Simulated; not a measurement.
Ba2SeS as one 4-atom ordering (R-3m) on the rocksalt lattice, relaxed with r2SCAN: 5 runs, each a calculation of independent-particle optics. Space group R-3m (No. 166), trigonal; a = 4.620 Å, c = 22.648 Å in the conventional setting, 34.88 Å³ an atom. S is surrounded by 6 Ba at 3.23 Å; Se is surrounded by 6 Ba at 3.30 Å; Ba is surrounded by 3 S at 3.23 Å and 3 Se at 3.30 Å. (Calculated; spin-unpolarised; the phase may be known or hypothetical.)

```
S Se Ba
1.0
     2.30987    1.33360    7.54945
    -2.30987    1.33360    7.54945
     0.00000   -2.66721    7.54945
S Se Ba
1 1 2
Direct
  0.00000 0.00000 0.00000
  0.50000 0.50000 0.50000
  0.25267 0.25267 0.25267
  0.74733 0.74733 0.74733
```

On meshes this coarse, single peaks can be features of the mesh. No local fields, no excitons; the zone sum runs over the cells of the mesh, and ε∞ includes the bands left out of the spectrum. Up to four peaks are listed, those above 15 % of the tallest and inside the complete range; the four can differ from row to row. Rows marked drawn have settings drawn at random (some not listed).

```tsv
functional	k mesh	broadening (eV)	scissors (eV)	range (eV)	settings	direct gap on the mesh before scissors (eV)	ε∞ xx	ε∞ yy	ε∞ zz	complete up to (eV)	tallest peaks of mean ε₂ (eV)
PBE	6×6×6	0.1	0.00	0–14	chosen	2.25	5.45	5.45	5.46	14.0	5.60 5.80 6.35 7.15
r2SCAN	6×6×6	0.1	0.00	0–14	chosen	2.61	4.84	4.84	4.85	14.0	6.15 6.40 6.90 7.80
LDA	6×6×6	0.1	0.00	0–14	chosen	2.08	5.76	5.76	5.77	14.0	4.00 5.45 6.25 7.10
PBE	6×6×6	0.1	0.88 (to HSE06)	0–14	chosen	2.25	4.84	4.84	4.85	14.0	6.50 6.70 7.20 8.05
LDA	4×4×4	0.05	0.30	0–15	drawn	2.08	5.50	5.50	5.51	15.0	5.75 6.50 7.40 7.90
```

The fundamental gap is indirect (2.08 eV with PBE on 6×6×6); the table holds the direct one.

The runs are scalar-relativistic, without spin-orbit coupling.

Time and hardware: 5 timed runs behind this (inputs of 4 atoms) took 37 s to 2.7 min of wall time each (median 1.9 min), on 4 threads of Arm Neoverse V1. Launch command: `dft run input.yaml --threads 4 --pin off --max-ram 3686MiB --backend cpu --events-out ev --progress --plain --runs-dir out`. The hosts were shared, so the times are rough. The program was a development build.
